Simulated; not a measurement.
Elements on the sites of an ideal bcc lattice, at a guessed lattice constant:

```xyz
16
Lattice="6.3890 0.0000 0.0000 0.0000 6.3890 0.0000 0.0000 0.0000 6.3890" Properties=species:S:1:pos:R:3 pbc="T T T"
Al    0.0000    0.0000    0.0000
Al    4.7918    1.5973    1.5973
Al    0.0000    3.1945    3.1945
Al    4.7918    4.7918    1.5973
V     0.0000    0.0000    3.1945
V     3.1945    3.1945    0.0000
V     1.5973    1.5973    4.7918
V     1.5973    4.7918    4.7918
Cr    3.1945    0.0000    3.1945
Cr    3.1945    3.1945    3.1945
Cr    4.7918    1.5973    4.7918
Cr    4.7918    4.7918    4.7918
Zr    3.1945    0.0000    0.0000
Zr    0.0000    3.1945    0.0000
Zr    1.5973    1.5973    1.5973
Zr    1.5973    4.7918    1.5973
```

Cell and atoms were relaxed without symmetry on coarser meshes and computed once more. Level of theory: DFT PBEsol, scalar-relativistic, plane waves, PAW.

Plane waves to 420 eV, a k mesh through Γ of 4×5×5 on the computed 16-atom cell and Gaussian smearing (0.10 eV); no spin polarisation.

The relaxation ran on 2×2×2 (shifted) k points with a smearing of 0.1 eV, from sites shaken by 0.02 Å.

Q: What does the relaxation give?

A: A volume of 15.39 Å³/atom and no gap on the mesh. The atoms leave their sites by 0.26 Å (root mean square) and 0.37 Å at most, and the cell stretches by up to 7.9 % at fixed volume.

```xyz
16
Lattice="6.1096 -0.0002 0.0540 -0.0002 5.9645 -0.0003 0.0540 -0.0003 6.7562" Properties=species:S:1:pos:R:3 pbc="T T T"
Al    0.0993    5.9600    6.3767
Al    4.5512    1.4636    2.0198
Al    6.0789    2.9784    3.6087
Al    4.5510    4.4924    2.0195
V     6.1296    5.9612    3.7004
V     3.2848    2.9803    6.4966
V     1.6832    1.4822    4.8603
V     1.6840    4.4718    4.8636
Cr    3.0687    5.9605    3.6898
Cr    3.0487    2.9780    3.6300
Cr    4.4402    1.4845    4.8684
Cr    4.4428    4.4723    4.8714
Zr    3.3310    5.9613    6.6409
Zr    5.9779    2.9772    6.6781
Zr    1.5382    1.4451    1.7650
Zr    1.5378    4.5137    1.7655
```

The final mesh leaves forces up to 0.44 eV/Å and stresses up to 0.7 GPa: the relaxation ran on a coarser mesh, so the cell's shape, its bonds and its energy belong partly to that mesh.

The k mesh is coarse. Spin polarisation was left out, and a magnetic state may lie lower.

Cost: 2 runs of about 33 core-minutes in all (earlier runs that led there not counted), on Arm Neoverse V1 (shared hosts).